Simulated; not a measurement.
**VF3: two electronic states of one cell**

Aim: solve VF3 (a known cell with an atom removed, added or exchanged) from each of its saved states, at one geometry and mesh, and see which is lowest and how they differ.

Method: DFT, r2SCAN, with U_eff = 1.82 eV on V d and an intersite V, plane waves, PAW.

## (1) Geometry

Cell: a = 4.262 Å, b = 4.305 Å, c = 4.275 Å, α = 90.59°, β = 91.51°, γ = 90.98°. First neighbours, in Å: F1: 2 V at 2.12 to 2.16; F2: 2 V at 2.09 to 2.17; F3: 2 V at 2.12 to 2.19; V4: 6 F at 2.09 to 2.19.

Coordinates:

```cif
data_structure
_symmetry_space_group_name_H-M 'P 1'
_symmetry_Int_Tables_number 1
_cell_length_a 4.2620
_cell_length_b 4.3046
_cell_length_c 4.2746
_cell_angle_alpha 90.591
_cell_angle_beta 91.510
_cell_angle_gamma 90.982
_cell_volume 78.38
loop_
_atom_site_label
_atom_site_type_symbol
_atom_site_fract_x
_atom_site_fract_y
_atom_site_fract_z
_atom_site_occupancy
F1 F 0.50497 0.51692 0.99921 1
F2 F 0.99159 0.49781 0.50382 1
F3 F 0.48701 0.00637 0.49283 1
V1 V 0.48297 0.49767 0.50388 1
```

The states: A, no atom with a moment over 0.3 μB (collinear spin); B, V4 up (collinear spin). Each run reads its own saved solution as saved_state.

## (2) Run from state A

Input file input.yaml:

```yaml
crystal:
  lattice:
    - [4.261431, -0.036856, -0.056341]
    - [-0.036856, 4.304404, -0.022348]
    - [-0.056341, -0.022348, 4.274188]
  atoms:
    - { symbol: F, position: [0.504971, 0.516917, 0.999214] }
    - { symbol: F, position: [0.991593, 0.497807, 0.503815] }
    - { symbol: F, position: [0.487013, 0.006367, 0.492831] }
    - { symbol: V, position: [0.482968, 0.497673, 0.503882] }
kpoints:
  mp_grid: { grid: [4, 4, 4], shift: [0.0, 0.0, 0.0] }
magnetization:
  spin_polarized: true
scf:
  occupations: { method: tetrahedron }
  lower_state_search: "off"
  max_iter: 200
hamiltonian:
  pseudopotentials: { kind: paw }
  xc: r2scan
  hubbard:
    projectors: all-electron-ortho-atomic
    sites: [{ species: V, l: d, u_eff: 1.82 }, { species: F, l: p, u_eff: 0.0 }]
    v: [{ species: [V, F], l: [d, p], v: 0.25, r_cut: 2.513 }]
basis:
  ecutwfc: 500
  fft_grid_basis: typed
output:
  forces: true
  stress: true
  eigenvalues: true
  bader: true
  populations: true
  elf: true
  write_potential: true
  volumetric_format: npy
  dos:
    e_range: [-12, 8]
    de: 0.05
    projected: { site_lists: { F: [F], V: [V] } }
checkpoint:
  read: saved_state
```

The log of the run, shortened:

```text
Warning: output.forces, output.stress, relax.cell or npt_langevin: where a Kohn–Sham band that disperses or a degenerate level is filled in part under the method tetrahedron, the forces or the stress that this run publishes need not agree with its energy (scf.occupations.method in the [...]
Warning: RAYON_NUM_THREADS=1 ignored (pool sized by the plan → 1); use --threads N
F: projections on atomic orbitals take those of the free atom [He] 2s2 2p5, of charge +0.00 (hamiltonian.pseudopotentials.projection_atoms); the dataset's partial waves leave at most 1.6e-8 of an orbital's norm unspanned inside its sphere
V: projections on atomic orbitals take those of the free atom [Ne] 3s2 3p6 3d3 4s2, of charge +0.00 (hamiltonian.pseudopotentials.projection_atoms); the dataset's partial waves leave at most 5.8e-7 of an orbital's norm unspanned inside its sphere
band count auto-derived: 23 (N_el = 34.0; filled up to band 17; 21 by the electrons, moments and atoms)
[...]
Pseudopotentials: kind: paw
Pseudopotential: F, paw, valence charge 7, recommended cutoff 500 eV (meta_gga), F.paw
Pseudopotential: V, paw, valence charge 13, recommended cutoff 500 eV (meta_gga), V.paw
Functional definition: r2SCAN
[...]
Crystal: 4 atoms, lattice volume = 78.379 Å³
Basis set: ecut = 500 eV, 1983 PW (Γ), exchange–correlation on 128×128×128 points (64 copies of the dense FFT grid, shifted against one another)
Bands: 23, of which v1, the nominal top of the filled ones, is band 17 counted from 1 (16 counted from 0)
Symmetry: 1 space group operations
Space group: P1 (ITA 1), of the structure as read, at distance tolerance 4.3e-5 Å
k-points: 36 of 64 (time reversal used)
[...]
WARN: The input density's exchange-correlation potential varies sharply where the density is thin. Do not read a vacuum level from v_tot or v_xc, or from such a field of the output density. On a cell that repeats whose density bears no net charge and no dipole along the vacuum's axis use [...]
this state was not tested for a lower state beside it, because cold or Methfessel-Paxton smearing, or corrected tetrahedra, fill the levels in a way that the test cannot read (fill_not_monotonic; see scf.lower_state_search)
SCF converged after 19 iterations
Magnetization: 0.0000 μB (17.0000 up, 17.0000 down)
Absolute magnetization: 0.0000 μB (∫|ρ↑−ρ↓|)
Spin contamination: 0.0000 ħ² per cell (⟨S²⟩ above its minimum at these occupations)
Per-site moments (μB) at R_I (Å): [(0.0, 0.8735365011404549), (0.0, 0.8638675674980534), (0.0, 0.8725621197016636), (0.0, 0.8638675674980534)]
Free energy (F): -5346.117553 eV
[...]
E sigma→0 (E₀):  -5346.117553 eV
Entropy (-TS):   -0.018991 eV (-4.748 meV/atom)
Fermi energy:    0.892412 eV
[...]
--- Forces (eV/Å), atoms counted from 1 ---
  atom   1  F     -0.25073313    -0.21201286    -0.12961701
  atom   2  F      0.22115299     0.01521028    -0.01243255
  atom   3  F     -0.07069319     0.22557020     0.14835954
  atom   4  V      0.10085681    -0.02795856    -0.00578922
[...]
--- Stress (GPa, compression-positive) ---
      -18.544809       0.368560       0.725183
        0.368553     -19.083613       0.211774
        0.725371       0.211873     -18.802836
  P = ⅓ Tr σ = -18.8104 GPa (-188.104 kbar)
--- Band table (eV; the first three rows and the last of 72) ---
[... band rows left out ...]
[...]
Occupation matrices written to <dir>
--- Löwdin populations: 4 sites ---
  site symbol       q [e]    m [muB]
     0      F      7.5453     0.0000
     1      F      7.5409     0.0000
     2      F      7.5498     0.0000
     3      V     11.2703     0.0000
  spilling = 0.002755 (of n_electrons = 34.000000)
--- Bader charges: 4 sites ---
  site symbol  charge [e]  shift [e]    m [muB]
     0      F     -0.7182     0.0005     0.0000
     1      F     -0.7160     0.0005     0.0000
     2      F     -0.7197     0.0005     0.0000
     3      V      2.1539     0.0015     0.0000
  estimated error of the sums over rays = 1.2e-4 e
```

Wall time 49 s (1 thread of an x86-64 CPU, shared host); peak memory 0.66 GiB.

## (3) State A: levels and charges

Counts of states in windows (eV from the Fermi level; tetrahedra), total and projected:

```csv
from,to,total,F p,V d
-7.0,-6.0,1.47,1.25,0.10
-6.0,-5.0,4.60,4.10,0.42
-5.0,-4.0,5.62,5.09,0.51
-4.0,-3.0,6.33,6.22,0.06
-3.0,-2.0,0.00,0.00,0.00
-2.0,-1.0,0.00,0.00,0.00
-1.0,0.0,1.79,0.14,1.63
0.0,1.0,2.62,0.30,2.28
1.0,2.0,2.86,0.19,2.58
2.0,3.0,2.42,0.34,1.99
3.0,4.0,0.30,0.06,0.23
4.0,5.0,0.01,0.00,0.00
```

By element, from the tables in the log (a charge is positive for electrons lost): Löwdin charges also hold the electrons that the projection spills.

```csv
element,atoms,Bader charge (e),Bader volume (Å³),Löwdin charge (e)
F,3,-0.72,18.0 to 18.2,-0.55 to -0.54
V,1,+2.15,10.3,+1.73
```

Occupation eigenvalues of the Hubbard shells:

```csv
atom,shell,spin,eigenvalues
F1,p,up,0.89 0.96 0.96
F1,p,down,0.89 0.96 0.96
F2,p,up,0.89 0.96 0.96
F2,p,down,0.89 0.96 0.96
F3,p,up,0.89 0.96 0.96
F3,p,down,0.89 0.96 0.96
V4,d,up,0.08 0.14 0.14 0.55 0.58
V4,d,down,0.08 0.14 0.14 0.55 0.58
```

## (4) Run from state B

input.yaml: that of step 2 with these lines changed.

```diff
@@ -9,3 +9,3 @@
     - { symbol: F, position: [0.487013, 0.006367, 0.492831] }
-    - { symbol: V, position: [0.482968, 0.497673, 0.503882] }
+    - { symbol: V, position: [0.482968, 0.497673, 0.503882], spin: 2.0 }
 kpoints:
```

The log of the run, shortened:

```text
Warning: output.forces, output.stress, relax.cell or npt_langevin: where a Kohn–Sham band that disperses or a degenerate level is filled in part under the method tetrahedron, the forces or the stress that this run publishes need not agree with its energy (scf.occupations.method in the [...]
Warning: RAYON_NUM_THREADS=1 ignored (pool sized by the plan → 1); use --threads N
F: projections on atomic orbitals take those of the free atom [He] 2s2 2p5, of charge +0.00 (hamiltonian.pseudopotentials.projection_atoms); the dataset's partial waves leave at most 1.6e-8 of an orbital's norm unspanned inside its sphere
V: projections on atomic orbitals take those of the free atom [Ne] 3s2 3p6 3d3 4s2, of charge +0.00 (hamiltonian.pseudopotentials.projection_atoms); the dataset's partial waves leave at most 5.8e-7 of an orbital's norm unspanned inside its sphere
band count auto-derived: 23 (N_el = 34.0; filled up to band 17; 22 by the electrons, moments and atoms)
[...]
[... 3 set-up lines as earlier in the session ...]
[...]
WARN: The input density's exchange-correlation potential varies sharply where the density is thin. Do not read a vacuum level from v_tot or v_xc, or from such a field of the output density. On a cell that repeats whose density bears no net charge and no dipole along the vacuum's axis use [...]
Free energy (F): -5348.518781 eV
[...]
E sigma→0 (E₀):  -5348.518781 eV
Fermi energy:    -1.013839 eV
[...]
--- Forces (eV/Å), atoms counted from 1 ---
  atom   1  F     -0.20704033    -0.17836817    -0.11492317
  atom   2  F      0.21224543     0.01607909    -0.01346991
  atom   3  F     -0.04406536     0.21323376     0.10865155
  atom   4  V      0.03939712    -0.05021725     0.02013987
[...]
--- Stress (GPa, compression-positive) ---
      -16.957724       0.329690       0.603103
        0.329439     -17.732176       0.146493
        0.602898       0.146348     -17.302242
  P = ⅓ Tr σ = -17.3307 GPa (-173.307 kbar)
--- Band table (eV; the first three rows and the last of 72) ---
[... band rows left out ...]
[...]
Occupation matrices written to <dir>
--- Löwdin populations: 4 sites ---
  site symbol       q [e]    m [muB]
     0      F      7.5804    -0.0007
     1      F      7.5773     0.0008
     2      F      7.5842    -0.0007
     3      V     11.1396     1.9665
  spilling = 0.003484 (of n_electrons = 34.000000)
--- Bader charges: 4 sites ---
  site symbol  charge [e]  shift [e]    m [muB]
     0      F     -0.7414     0.0005     0.0220
     1      F     -0.7401     0.0004     0.0238
     2      F     -0.7430     0.0005     0.0216
     3      V      2.2245     0.0013     1.9326
  estimated error of the sums over rays = 1.2e-4 e
```

Wall time 38 s (1 thread of an x86-64 CPU, shared host); peak memory 0.65 GiB.

## (5) State B: levels and charges

States per cell by energy window, from dos.tsv and pdos.tsv (tetrahedra; eV from the Fermi level):

```csv
from,to,total,up,down,F p,V d
-5.0,-4.0,1.67,0.93,0.73,1.39,0.15
-4.0,-3.0,5.11,2.85,2.27,4.32,0.71
-3.0,-2.0,4.69,2.20,2.49,4.03,0.64
-2.0,-1.0,6.57,3.06,3.51,6.44,0.10
-1.0,0.0,1.96,1.96,0.00,0.76,1.17
0.0,1.0,0.00,0.00,0.00,0.00,0.00
1.0,2.0,0.10,0.10,0.00,0.01,0.09
2.0,3.0,1.28,1.28,0.00,0.11,1.13
3.0,4.0,2.45,1.20,1.26,0.23,2.14
4.0,5.0,3.28,0.43,2.85,0.30,2.91
```

On the mesh the valence top lies at 0.00 eV and the conduction bottom at 1.71 eV on this scale.

By element, from the tables in the log (a charge is positive for electrons lost): Löwdin charges also hold the electrons that the projection spills.

```csv
element,atoms,Bader charge (e),Bader volume (Å³),Löwdin charge (e),"Bader moment, size (μB)"
F,3,-0.74,18.2 to 18.4,-0.58,0.02
V,1,+2.22,9.9,+1.86,1.93
```

The Löwdin projection spills 0.3 % of the electrons and depends on the orbitals chosen; where it disagrees with Bader's partition, neither is an observable.

Eigenvalues of the corrected shells' occupation matrices:

```csv
atom,shell,spin,eigenvalues
F1,p,up,0.87 0.96 0.99
F1,p,down,0.89 0.96 0.97
F2,p,up,0.87 0.96 0.99
F2,p,down,0.89 0.96 0.97
F3,p,up,0.87 0.96 0.99
F3,p,down,0.89 0.97 0.97
V4,d,up,0.10 0.16 0.17 0.99 0.99
V4,d,down,0.05 0.05 0.07 0.14 0.14
```

The main site moments: V4 up.

## (6) Results

```csv
state,free energy (meV/atom),largest site moment (μB),size of the net moment (μB/cell),gap (eV),pressure (GPa),largest force (eV/Å),SCF cycles
A,600.3,0.00,0.00,metal,-18.8,0.35,19
B,0.0,1.68,2.00,1.71,-17.3,0.30,8
```

State B lies lowest, 600.3 meV per atom under state A. They differ in kind: A is a metal, B is gapped. At the same volume their pressures differ by 1.5 GPa, the state with the larger moments having the higher pressure, so it wants the larger volume. Every run converged, so convergence alone does not show that a state is the lowest.

Keep in mind: empty levels are not fully converged; an input typed no starting moments; the exchange-correlation potential is rough where the density is thin; the k mesh is coarse for a cell without a gap; forces and stress under tetrahedra may miss the slope of the energy.
